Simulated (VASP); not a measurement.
The system is SnS.

```xyz
2
Lattice="1.8543 -2.6503 0.0000 1.8543 2.6503 0.0000 0.0000 0.0000 5.1942" Properties=species:S:1:pos:R:3 pbc="T T T"
Sn    0.0000    0.0000    0.0000
S     1.8543    0.0000    2.5971
```

The cell was built by a generator and needn't be a form met in nature.

- Program: VASP 6.6.1
- Task: relaxation of cell and atoms
- Functional: PBE
- Potentials or basis: VASP PAW PBE potentials, release 64 (Sn_d, S)
- Cutoff: 600 eV
- k mesh: 9 × 9 × 5
- Occupations: gaussian, width 0.05 eV
- Spin: no spin polarisation

At the start: pressure -5.7 GPa; volume 25.53 Å³/atom.

Where does the relaxation end?

Over 32 steps the energy falls by 498.5 meV/atom and the volume is 23.24 Å³/atom (-9.0 %); space group Cmmm (No. 65, to 0.05 Å).

Step by step:
```csv
step,energy change (eV),largest force (eV/Å),pressure (GPa),volume (Å³)
1,0.0000,0.0000,-5.74,51.05
2,-0.2493,0.0000,0.06,44.52
3,-0.2684,0.0000,2.33,43.03
4,-0.2522,0.0000,7.87,40.11
5,-0.2721,0.0000,3.84,42.20
6,-0.5894,0.0000,5.26,41.72
7,0.4282,0.0000,31.82,37.70
8,-0.7253,0.0000,10.11,40.97
9,-0.8718,0.0000,6.56,43.38
10,-0.9496,0.0000,3.26,46.61
11,-0.9514,0.0000,2.89,47.22
12,-0.9507,0.0000,2.38,47.82
13,-0.9516,0.0000,2.61,47.53
14,-0.9780,0.0000,0.85,48.26
15,-0.9840,0.0000,-0.77,49.07
16,-0.9847,0.0000,-0.47,48.89
17,-0.9847,0.0000,-0.40,48.86
18,-0.9856,0.0000,-0.33,48.68
19,-0.9878,0.0000,-0.08,48.15
20,-0.9890,0.0000,0.53,47.08
21,-0.9892,0.0000,0.35,47.38
22,-0.9901,0.0000,0.30,47.34
23,-0.9920,0.0000,-0.03,47.20
24,-0.9911,0.0000,-0.52,46.90
25,-0.9923,0.0000,-0.20,47.09
26,-0.9941,0.0000,-0.05,46.85
27,-0.9961,0.0000,0.54,46.11
28,-0.9963,0.0000,0.43,46.32
29,-0.9963,0.0000,0.50,46.26
30,-0.9965,0.0000,-0.03,46.47
31,-0.9968,0.0000,0.14,46.38
32,-0.9970,0.0000,0.04,46.48
```

Final structure:
```
Sn S
1.0
     2.16245   -2.88777    0.00000
     2.16245    2.88777    0.00000
     0.00000    0.00000    3.72190
Sn S
1 1
Cartesian
  0.0000 0.0000 0.0000
  2.1625 0.0000 1.8610
```

Time and hardware: the PBE cell relaxation behind this (2 atoms in its input) took 18 min on one MPI rank of AMD EPYC 7R43 (Zen 3). The command was `mpirun -np 1 vasp_std > vasp.out`. The host was shared with other jobs.
